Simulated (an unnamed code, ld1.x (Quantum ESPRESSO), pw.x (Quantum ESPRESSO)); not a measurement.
## Equation-of-state test of one TM potential (iridium)

iridium, norm-conserving Troullier–Martins (Kleinman–Bylander form), made with ld1.x (Quantum ESPRESSO) 7.5 (PBEsol, scalar-relativistic). Core [Xe] 4f14, reference 5d7.5 6s1.5 6p0. Waves: 6p (bound, empty): rc 2.70 bohr; 5d (bound): rc 2.15 bohr; 6s (bound): rc 2.05 bohr. Local part: the s channel. Core correction: Bessel-smoothed model core inside 1.20 bohr.

Crystal test: bcc Ir in pw.x 7.5, no spin, 15³ k-points, Fermi–Dirac smearing 0.01 Ry, cutoffs 60/240 Ry. The reference is all-electron LAPW (unnamed code) with the same functional, mesh and smearing; V0 and B0 come from Birch–Murnaghan fits to the pressures at five volumes. Errors are pseudo minus all-electron; Δ is the rms difference of the E(V) curves that follow from these fits, minima aligned, over ±6 % about the mean V0. Mesh and smearing are coarse, so the numbers serve the comparison and aren't converged zero-temperature values; the lattice is a test structure that the element need not adopt.

All-electron: a0 = 3.079 Å (V0 = 14.59 Å³/atom), B0 = 339.1 GPa.

**Question.** How far does the potential miss the all-electron equation of state?

**Answer.** mean pressure error (GPa): +11.18; a0 (Å): 3.110; a0 error (%): +1.02; B0 error (%): -2.2; Δ (meV/atom): 33.5. The largest radius (2.70 bohr) exceeds half the bond length (2.52 bohr), so the spheres overlap, which is one possible source of error among others. This is a poor potential for the solid.

| V (Å³/atom) | P all-electron (GPa) | P pseudo (GPa) |
| --- | --- | --- |
| 13.847 | 20.24 | 34.00 |
| 14.212 | 9.56 | 21.86 |
| 14.576 | 0.36 | 11.38 |
| 14.940 | -7.55 | 2.34 |
| 15.305 | -14.36 | -5.44 |

**Question.** At the middle volume, how do free energy and pressure move when the wave cutoff is lowered (ecutrho kept at four times it)?

**Answer.**

```
cutoff (Ry)  shift of F (meV/atom)  shift of P (GPa)
         27                +1957.1           -105.95
         36                  +98.7             -9.55
         48                   +6.9             +0.25
```

The run at the middle volume (120 k-points, 7 iterations) took about 8 s on one core of a shared host (Neoverse-V2, 96 threads, 742 GiB, load 31).
